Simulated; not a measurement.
# A strain series on AlP (zincblende): uniaxial along [111], other directions held

Zincblende AlP, relaxed with r2SCAN, then strained (uniaxial along [111], other directions held; changes of length per length, axes as in the cell below) with the atoms relaxed again within the symmetry that is left. It is cubic, F-43m (No. 216); a = 5.479 Å in the conventional setting, 20.55 Å³ an atom. Al has 4 P at 2.37 Å; P has 4 Al at 2.37 Å. The values are computed, spin-unpolarised, and not measurements.

```
CELL_PARAMETERS angstrom
0.00000 2.73926 2.73926
2.73926 0.00000 2.73926
2.73926 2.73926 0.00000
ATOMIC_POSITIONS crystal
Al 0.00000 0.00000 0.00000
P 0.25000 0.25000 0.25000
```

Gaps are the least over each mesh (PBE 8×8×8, r2SCAN 8×8×8, HSE06 6×6×6 when unstrained) and the special points, which keep their unstrained names; stress is the change from the unstrained cell, compression positive.

```
strain (%)  gap, PBE (eV)  gap, r2SCAN (eV)  gap, HSE06 (eV)  edges, HSE06  stress along the strain, r2SCAN (GPa)  energy rise, r2SCAN (meV/atom)
      -4.0          1.238             1.554            1.912         Γ → X                                  +7.57                            19.2
      -2.0          1.437             1.759            2.117         Γ → X                                  +3.69                             4.7
     -0.65          1.552             1.876            2.235         Γ → X                                  +1.18                             0.5
       0.0          1.602             1.927            2.285         Γ → X                                   0.00                             0.0
     +1.79          1.580             1.900            2.261         Γ → X                                  -3.12                             3.6
```

**Question.** Estimate the row for a strain of +4.16 %.

**Answer.**
```
strain (%)  gap, PBE (eV)  gap, r2SCAN (eV)  gap, HSE06 (eV)  edges, HSE06  stress along the strain, r2SCAN (GPa)  energy rise, r2SCAN (meV/atom)
     +4.16          1.535             1.846            2.212         Γ → X                                  -6.95                            19.0
```

Between zero and the nearest strains the slope of the HSE06 gap against strain is +0.077 eV per percent for negative and -0.013 for positive strain; it falls either way, as happens when edge states split or other valleys take over.

The meshes of the hybrids are coarse, so their gaps aren't converged to the digits shown.

Wall time of the runs with 2 atoms in the input: PBE single point (6 runs), 0.7 to 3 s each on 2 to 4 threads; r2SCAN single point (6 runs), 1.4 to 6.6 s each on 2 to 4 threads; HSE06 single point (6 runs), 13 to 71 s each on 2 to 4 threads, plus one NVIDIA H100 GPU for one of the runs. They ran on 2 to 4 threads of various AMD EPYC and Arm Neoverse processors (where recorded), plus one NVIDIA H100 GPU for one of the runs. Launch command of the longest: `dft run input.yaml --threads 4 --pin off --max-ram 4608MiB --backend cpu --events-out ev --progress --plain --runs-dir out`. The times give a sense of scale, and aren't a controlled comparison. Some hosts were shared, so the times are rough. The program was a development build.
